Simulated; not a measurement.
Stackings of close-packed layers of CdTe (tetrahedral net, letters for double layers), each relaxed to a stress under 0.05 GPa; h and k mark layers whose two neighbours have the same or different letters; energies count from the stacking AB (P6_3mc).

The calculation used DFT PBE, scalar-relativistic, plane waves, PAW.

Plane waves to 420 eV, a k mesh through Γ of 6×6×2 on the computed 8-atom cell and Gaussian smearing (0.02 eV); no spin polarisation.

Start (ABCB (hkhk)):

```yaml
crystal:
  lattice:
    - [4.67705, 0.00000, 0.00000]
    - [-2.33852, 4.05044, 0.00000]
    - [0.00000, 0.00000, 15.33216]
  atoms:
    - { symbol: Cd, position: [0.00000, 0.00000, 0.00000] }
    - { symbol: Te, position: [0.00000, 0.00000, 0.18750] }
    - { symbol: Cd, position: [0.33333, 0.66667, 0.25000] }
    - { symbol: Te, position: [0.33333, 0.66667, 0.43750] }
    - { symbol: Cd, position: [0.66667, 0.33333, 0.50000] }
    - { symbol: Te, position: [0.66667, 0.33333, 0.68750] }
    - { symbol: Cd, position: [0.33333, 0.66667, 0.75000] }
    - { symbol: Te, position: [0.33333, 0.66667, 0.93750] }
```

Problem. Give the relaxed structure and its energy.

Solution. The free energy falls by 0 meV/atom.

- excess energy (meV/atom): -1.8
- spacing of like layers (Å): 3.826
- a (Å): 4.678
- gap on the mesh (eV): 0.60

Relaxed structure:
```yaml
crystal:
  lattice:
    - [4.67802, 0.00000, 0.00000]
    - [-2.33901, 4.05128, 0.00000]
    - [0.00000, 0.00000, 15.30333]
  atoms:
    - { symbol: Cd, position: [0.00000, 0.00000, 0.99999] }
    - { symbol: Te, position: [0.00000, 0.00000, 0.18762] }
    - { symbol: Cd, position: [0.33333, 0.66667, 0.25010] }
    - { symbol: Te, position: [0.33333, 0.66667, 0.43729] }
    - { symbol: Cd, position: [0.66667, 0.33333, 0.49999] }
    - { symbol: Te, position: [0.66667, 0.33333, 0.68762] }
    - { symbol: Cd, position: [0.33333, 0.66667, 0.75010] }
    - { symbol: Te, position: [0.33333, 0.66667, 0.93729] }
```

Spin-orbit coupling is left out, which matters for the bands of heavy elements.

The run took 2.1 min on 1 thread of Arm Neoverse V1, on a shared host, peak memory 0.63 GiB.